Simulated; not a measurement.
# Polymorphs of Ho₄Pt

Method: DFT PBE, scalar-relativistic, plane waves, PAW, and for the lanthanide a 4f-in-core norm-conserving potential. All cells share a 690 eV cutoff and Γ-centred k meshes spaced at most about 0.3 Å⁻¹ (about 0.25 or finer for metals, 2π included). No spin polarisation.

Formation energies are uncorrected and refer to the elements' standard structures at the same level.

These are static total energies at zero pressure. The comparison covers the computed candidates alone. These runs have no spin–orbit coupling, which can matter for Pt.

Invented guesses were relaxed alike, and ends that match in structure were merged. ΔE counts from the first row. Coordination counts all near atoms (those within 1.25 times the shortest distance at each site; a plus sign parts nearer from farther groups; a slash parts the counts of unlike sites). The ends were matched against large subsets of the Crystallography Open Database and the Materials Project, so a missing match doesn't prove that a structure is unreported.

```tsv
#	reached from	type and space group	atoms	Å³/atom	coordination	ΔE (meV/atom)	gap on mesh (eV)	in databases
1	random cell	Im-3m (No. 229)	5	30.5	Ho 2+6, Pt 8	0	0.00	no match
2	SnI4 type (P-43m)	P-43m (No. 215)	5	32.8	Ho 1, Pt 4	145	0.00	no match
3	Mn4N type (Pm-3m)	Pm-3m (No. 221)	5	29.8	Ho 2/6, Pt 12+8	1155	0.00	no match
```

The lowest: Space group Im-3m (No. 229), cubic, a = 6.732 Å. Ho has 2 Pt at 2.91 Å and 6 Ho at 3.37 Å; Pt has 8 Ho at 2.91 Å. Its energy over the elements is −0.16 eV/atom. Whether it is stable depends on the other phases of the system, which aren't compared here. An observed structure of this formula, if there is one, may be missing.

```
Ho Pt
1.0
    -3.36579    3.36579    3.36579
     3.36579   -3.36579    3.36579
     3.36579    3.36579   -3.36579
Ho Pt
4 1
Direct
  0.00000 0.50000 0.00000
  0.50000 0.50000 0.50000
  0.00000 0.00000 0.50000
  0.50000 0.00000 0.00000
  0.00000 0.00000 0.00000
```

The second: Space group P-43m (No. 215), cubic, a = 5.474 Å. Around Ho lie 1 Pt at 2.63 Å, 3 Ho at 3.45 Å and 6 Ho at 3.89 Å; Pt has 4 Ho at 2.63 Å. Counting all near atoms, the first has Ho 2+6, Pt 8 and the second has Ho 1, Pt 4. Cells relaxed within their symmetry can be saddle points. Some structure types and database cells were kept out of the candidates from the start, so a known form may be missing.

The lanthanide is trivalent by construction, without f bands, f moments or other valences. The reference runs of the other elements, and any phases without the lanthanide, used 420 eV, which shifts energies against them by under 10 meV/atom. The lanthanide's reference is the lowest of its hcp, dhcp and fcc cells.
